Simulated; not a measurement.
**N started on an O site next to an O vacancy in monoclinic HfO2, 95 atoms, charge 0 (first site at 0.464, 0.419, 0.580 in fractions of the cell)**

All numbers come from an electronic-structure code (PAW, plane waves, no spin–orbit coupling) at the single k point (¼, ¼, ¼) without its symmetry partners. The atoms were relaxed with PBEsol in a fixed cell; other functionals are single points on those atoms unless said otherwise. The valence top and gap of the host come from its small cell on a dense mesh, with the band extrema sought between the mesh points, lined up by the mean potential, PBEsol gap 3.97 eV, HSE06 gap 5.67 eV, r²SCAN gap 4.58 eV.

Cell: a = 10.192 Å, b = 10.353 Å, c = 10.541 Å, α = 90.00°, β = 99.61°, γ = 90.00°.

Nearest atoms after relaxation, from the placed atom (for vacancies from the middle of the vacant sites): Hf at 1.99 Å, Hf at 2.05 Å, Hf at 2.06 Å, O at 2.64 Å, O at 2.82 Å, O at 2.86 Å, O at 2.86 Å, O at 2.91 Å.

Chemical potentials μ are those of reference phases of the elements at zero temperature by the same functional (the usual solids, diamond for C, grey Sn, and the molecules H2, N2, O2, F2, Cl2, Br2 and S8).

```
functional  E(defect) − E(host) − Σ nμ + q·E_VBM (eV)  monopole (eV)  alignment (eV)  formation energy at E_F = VBM (eV)  moment (μB)             wall time, shared host
    PBEsol                                       9.84           0.00            0.00                                9.84          1.0  10 s on NVIDIA GB200 (relaxation)
     HSE06                                      10.08           0.00            0.00                               10.08          1.0              100 s on NVIDIA GB200
    r²SCAN                                      10.26           0.00            0.00                               10.26          1.0              9.5 s on NVIDIA GB200
```

HSE06 one-electron levels near the gap (the ten most localised at most), from the host's valence top:

```tsv
level (eV)	spin	filling	atoms sharing it	element of the atom with most weight
-0.25	down	1.00	20.9	O
-0.23	up	1.00	18.8	O
-0.16	down	1.00	10.0	N
-0.11	up	1.00	20.2	O
0.20	up	1.00	4.1	N
0.25	down	1.00	3.9	N
0.91	up	1.00	2.7	N
0.94	down	1.00	2.6	N
2.87	up	1.00	10.4	Hf
4.83	down	0.00	10.6	Hf
```

r²SCAN one-electron levels near the gap (the ten most localised at most), from the host's valence top:

| level (eV) | spin | filling | atoms sharing it | element of the atom with most weight |
| --- | --- | --- | --- | --- |
| -0.28 | down | 1.00 | 14.0 | N |
| -0.22 | up | 1.00 | 17.8 | O |
| -0.21 | down | 1.00 | 18.8 | N |
| -0.11 | up | 1.00 | 20.0 | O |
| 0.12 | up | 1.00 | 4.7 | N |
| 0.16 | down | 1.00 | 4.3 | N |
| 0.74 | up | 1.00 | 2.9 | N |
| 0.77 | down | 1.00 | 2.8 | N |
| 2.43 | up | 1.00 | 10.7 | Hf |
| 3.82 | down | 0.00 | 10.7 | Hf |

All elements are taken at their own reference at once; growth conditions shift these energies, within the limits that competing phases set.

One k point and a cell of this size can leave errors of several tenths of an eV in such numbers.
